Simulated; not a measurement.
Level of theory: DFT PBE, scalar-relativistic, plane waves, PAW. All cells share a 420 eV cutoff and Γ-centred k meshes spaced at most about 0.3 Å⁻¹ (2π included). No spin polarisation.

Temperature and zero-point effects are left out.

**Question.** Which of these relaxed structures of CsZnSbO3 is the lowest in energy?
A. Space group Pm (No. 6), monoclinic, a = 5.827 Å, b = 3.391 Å, c = 7.112 Å, β = 111.7°. Around Cs lie 4 O at 2.91–3.03 Å, 2 Cs at 3.39 Å, 4 Zn at 3.98–4.14 Å, 1 O at 4.07 Å and 4 Sb at 4.14–4.23 Å; Zn is surrounded by 3 O at 1.91–1.95 Å, 2 Sb at 3.20–3.37 Å, 2 Zn at 3.39 Å, 2 O at 3.59 Å, 3 O at 3.88–3.91 Å and 4 Cs at 3.98–4.14 Å; around Sb lie 1 O at 1.94 Å, 2 O at 2.09 Å, 2 O at 3.03 Å, 2 Zn at 3.20–3.37 Å, 2 Sb at 3.39 Å, 2 O at 3.91 Å and 4 Cs at 4.14–4.23 Å; O on its first site has 2 Zn at 1.91 Å and 1 Cs at 2.91 Å; 2 more sites not described.
B. Space group R3m (No. 160), trigonal, a = 6.280 Å, c = 12.050 Å. Cs has 9 O at 3.33–3.38 Å, 3 Sb at 3.63 Å, 3 Zn at 3.80 Å and 1 Sb at 3.88 Å; Zn has 3 O at 1.92 Å, 1 Sb at 3.01 Å, 3 Sb at 3.76 Å and 3 Cs at 3.80 Å; Sb is surrounded by 3 O at 1.96 Å, 1 Zn at 3.01 Å, 3 O at 3.60 Å, 3 Cs at 3.63 Å, 3 Zn at 3.76 Å and 1 Cs at 3.88 Å; around O lie 1 Zn at 1.92 Å, 1 Sb at 1.96 Å, 2 O at 2.96 Å, 2 O at 3.32 Å and 3 Cs at 3.33–3.38 Å.

**Answer.** B. The other, A, lies 104 meV/atom higher. Counting O atoms around Cs, Sb and Zn (those within 1.25 times the shortest such distance or 1.15 times the sum of covalent radii): B has Cs 9, Zn 3, Sb 3; A has Cs 4, Zn 3, Sb 3. Both come from invented guesses. The lowest form computed isn't among them: it has space group P1 (No. 1), 28.1 Å³/atom and lies 62 meV/atom below the best shown.

These runs have no spin–orbit coupling, which can matter for Sb. Cells relaxed within their symmetry can be saddle points. Some candidate types were left out of the draw beforehand, so a known form may be missing.
